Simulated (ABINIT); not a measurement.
The system is TaGe2.

```
Ta Ge
1.0
     4.32912    0.00000    0.00000
    -2.16456    3.74913    0.00000
     0.00000    0.00000    3.04053
Ta Ge
1 2
Direct
  0.00000 0.00000 0.00000
  0.33333 0.66667 0.50000
  0.66667 0.33333 0.50000
```

The cell was built by a generator and needn't be a form met in nature.

* Program: ABINIT 10.8.3 (patched build)
* Task: single point
* Functional: PBE
* Potentials or basis: JTH PAW PBE v2.0
* Cutoff: 599 eV
* k mesh: 7 × 7 × 9
* Occupations: fermi-dirac, width 0.05 eV
* Spin: no spin polarisation

On this cell: pressure 7.0 GPa; largest force under 0.003 eV/Å; band gap on the k mesh none (metal or under the smearing width).

The same run follows on a disturbed copy (atoms moved at random, drawn with an rms of 0.05 Å):

```
Ta Ge
1.0
     4.32912    0.00000    0.00000
    -2.16456    3.74913    0.00000
     0.00000    0.00000    3.04053
Ta Ge
1 2
Direct
  0.98906 0.98663 0.99120
  0.32831 0.65942 0.48784
  0.65695 0.32011 0.48257
```

**Question.** What changes?

**Answer.** The energy (extrapolated to zero smearing) moves by +0.9 meV/atom; pressure 7.0 GPa; largest force 0.224 eV/Å; band gap on the k mesh none (metal or under the smearing width).

Forces on the atoms (eV/Å):
```
Ta   0.034  0.038  0.014
Ge  -0.077 -0.211  0.008
Ge   0.043  0.172 -0.022
```

Stress tensor (GPa, compression positive):
```
 15.24  -0.17   0.00
 -0.17  16.30   0.00
  0.00   0.00 -10.53
```

Cost: of two timed runs behind this (PBE single point; inputs of 3 atoms), the shorter needed 83 s of wall time and the longer 8.7 min, on one thread of Arm Neoverse V1. Launch command: `abinit run.abi > log 2>&1`. The hosts were shared with other jobs, which can slow a run.
